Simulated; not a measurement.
# TlCl: lattice vibrations and screening

Computed with an electronic-structure code (DFT PBE+D3(BJ), scalar-relativistic, plane waves, PAW, unless a step's input says otherwise).

## Step 1: The starting structure

It takes space group Pm-3m (No. 221, cubic). The conventional cell has a = 3.918 Å, b = 3.918 Å, c = 3.918 Å, α = 90.00°, β = 90.00°, γ = 90.00°. Around Tl (site symmetry m-3m) lie 8 Cl at 3.39 Å. Cl (site symmetry m-3m) has 8 Tl at 3.39 Å as nearest neighbours.

As a file:

```cif
data_structure
_symmetry_space_group_name_H-M 'P 1'
_symmetry_Int_Tables_number 1
_cell_length_a 3.9177
_cell_length_b 3.9177
_cell_length_c 3.9177
_cell_angle_alpha 90.000
_cell_angle_beta 90.000
_cell_angle_gamma 90.000
_cell_volume 60.13
loop_
_atom_site_label
_atom_site_type_symbol
_atom_site_fract_x
_atom_site_fract_y
_atom_site_fract_z
_atom_site_occupancy
Tl1 Tl 0.00000 0.00000 0.00000 1
Cl1 Cl 0.50000 0.50000 0.50000 1
```

It is the result of an earlier relaxation at this level (volume 30.06 Å³/atom; gap on the mesh: 2.23 eV).

## Step 2: Tight relaxation for the response runs

Response functions are second derivatives at a minimum, so forces and stress are first brought close to zero on the mesh and occupations that the response runs use.

The input, input.yaml:

```yaml
crystal:
  lattice:
    - [3.9176796871, 0.0, 0.0]
    - [0.0, 3.9176796871, 0.0]
    - [0.0, 0.0, 3.9176796871]
  atoms:
    - { symbol: Tl, position: [0.0, 0.0, 0.0] }
    - { symbol: Cl, position: [0.5, 0.5, 0.5] }
basis:
  ecutwfc: 420
kpoints:
  mp_grid: { grid: [8, 8, 8] }
hamiltonian:
  xc: pbe
  dispersion: d3bj
scf:
  occupations: { method: fixed }
output:
  forces: true
  stress: true
  eigenvalues: true
relax:
  adjacent_minimum: "off"
  f_tol: 0.001
  max_steps: 60
  cell: { stress_tol: 0.01 }
```

The run is started by

```bash
$ dft run input.yaml --threads 1 --pin off --max-ram 2560MiB --backend cpu --events-out ev --progress --plain --runs-dir out
```

Q: Estimate wall time and peak memory on 1 thread of an Arm CPU, shared host.

About 8.9 s, with a peak of 0.32 GiB.
